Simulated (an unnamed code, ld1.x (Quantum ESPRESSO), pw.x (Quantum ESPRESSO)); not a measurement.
Al (Z = 13): does the PAW potential hold in the solid?

| Quantity | Value |
| --- | --- |
| Element | Al (Z = 13) |
| Generator | ld1.x (Quantum ESPRESSO) 7.5 |
| Type | PAW |
| Functional | PBE |
| Relativity | scalar-relativistic |
| Frozen core | [Ne] |
| Valence charge | 3 |
| Reference configuration | 3s2 3p1 |
| Partial waves | 3s (bound): rcut 1.50, rcutus 1.75 bohr; 3s channel at -0.2 Ry: rcut 1.50, rcutus 1.75 bohr; 3p (bound): rcut 2.40, rcutus 3.05 bohr; 3p channel at 0.85 Ry: rcut 2.40, rcutus 3.05 bohr; 3d channel at 0.3 Ry: rcut 2.75, rcutus 3.45 bohr; 3d channel at 2.65 Ry: rcut 2.75, rcutus 3.45 bohr |
| Local potential | all-electron potential smoothed inside 3.05 bohr (lloc = -1) |
| Core correction | none |
| Augmentation charge | PSQ, inside the norm-conserving radii |

Crystal test: bcc Al in pw.x 7.5, no spin, 14³ k-points, Fermi–Dirac smearing 0.01 Ry, cutoffs 40/320 Ry. The reference is all-electron LAPW (unnamed code) with the same functional, mesh and smearing; V0 and B0 come from Birch–Murnaghan fits to the pressures at five volumes. Errors are pseudo minus all-electron; Δ is the rms difference of the E(V) curves that follow from these fits, minima aligned, over ±6 % about the mean V0. Mesh and smearing are coarse, so the numbers serve the comparison and aren't converged zero-temperature values; the lattice is a test structure that the element need not adopt.

| V (Å³/atom) | P all-electron (GPa) | P pseudo (GPa) |
| --- | --- | --- |
| 16.098 | 4.02 | 12.50 |
| 16.521 | 1.91 | 9.98 |
| 16.945 | 0.07 | 7.76 |
| 17.369 | -1.53 | 5.76 |
| 17.792 | -2.94 | 3.98 |

All-electron: a0 = 3.237 Å (V0 = 16.96 Å³/atom), B0 = 68.4 GPa.

Pseudopotential: mean pressure error (GPa): +7.69. The pressure does not cross zero within the volumes sampled, so no fit is given. The largest radius (3.45 bohr) exceeds half the bond length (2.65 bohr), so the spheres overlap, which is one possible source of error among others. This is a poor potential for the solid. The atomic tests give no hint of an error of this size, and its cause was not traced.

At the middle volume, how do free energy and pressure move when the wave cutoff is lowered (ecutrho held at 320 Ry)?

```csv
cutoff (Ry),shift of F (meV/atom),shift of P (GPa)
18,+7.4,+0.15
24,+2.3,-0.06
32,+0.8,-0.00
```

Input at the middle volume:

```
&control
  calculation='scf', prefix='x', pseudo_dir='./', outdir='./tmp', tstress=.true., disk_io='none'
/
&system
  ibrav=0, nat=1, ntyp=1, ecutwfc=40, ecutrho=320, nbnd=8,
  occupations='smearing', smearing='fd', degauss=0.01
/
&electrons
  conv_thr=1e-09, mixing_beta=0.4, electron_maxstep=70
/
ATOMIC_SPECIES
Al 1.0 Al.UPF
CELL_PARAMETERS angstrom
  -1.61805716 1.61805716 1.61805716
  1.61805716 -1.61805716 1.61805716
  1.61805716 1.61805716 -1.61805716
ATOMIC_POSITIONS crystal
Al 0.0000 0.0000 0.0000
K_POINTS automatic
14 14 14 0 0 0
```

```bash
pw.x < Al.scf.in > Al.scf.out
```

Lines of the output:

```
Message from routine setup:
     using ibrav=0 with symmetry is DISCOURAGED, use correct ibrav instead
     lattice parameter (alat)  =       5.2961  a.u.
     unit-cell volume          =     114.3505 (a.u.)^3
     number of electrons       =         3.00
     number of Kohn-Sham states=            8
     kinetic-energy cutoff     =      40.0000  Ry
     charge density cutoff     =     320.0000  Ry
     scf convergence threshold =      1.0E-09
     Exchange-correlation= SLA  PW   PBX  PBC
     number of k points=   104  Fermi-Dirac smearing, width (Ry)=  0.0100
     iteration #  1     ecut=    40.00 Ry     beta= 0.40
     total energy              =     -39.46472532 Ry
     estimated scf accuracy    <       0.00360125 Ry
     iteration #  2     ecut=    40.00 Ry     beta= 0.40
     total energy              =     -39.46544418 Ry
     estimated scf accuracy    <       0.00125772 Ry
     iteration #  3     ecut=    40.00 Ry     beta= 0.40
     total energy              =     -39.46547267 Ry
     estimated scf accuracy    <       0.00000091 Ry
     iteration #  4     ecut=    40.00 Ry     beta= 0.40
     total energy              =     -39.46547422 Ry
     estimated scf accuracy    <       0.00000003 Ry
     iteration #  5     ecut=    40.00 Ry     beta= 0.40
     total energy              =     -39.46547422 Ry
     estimated scf accuracy    <          1.4E-09 Ry
     iteration #  6     ecut=    40.00 Ry     beta= 0.40
     the Fermi energy is     7.7644 ev
!    total energy              =     -39.46547422 Ry
     estimated scf accuracy    <          4.0E-10 Ry
     smearing contrib. (-TS)   =      -0.00176647 Ry
     The total energy is F=E-TS. E is the sum of the following terms:
     one-electron contribution =       3.14539105 Ry
     hartree contribution      =       0.00320939 Ry
     xc contribution           =      -1.59292437 Ry
     ewald contribution        =      -5.35586600 Ry
     one-center paw contrib.   =     -35.66351783 Ry
     convergence has been achieved in   6 iterations
          total   stress  (Ry/bohr**3)                   (kbar)     P=       77.59
     Message from routine punch:
     Nothing written, as per user request (disk_io='none')
```

The run at the middle volume (104 k-points, 6 iterations) took about 7.8 s on one core of a shared host (Neoverse-V1, 32 threads, 247 GiB, load 25).
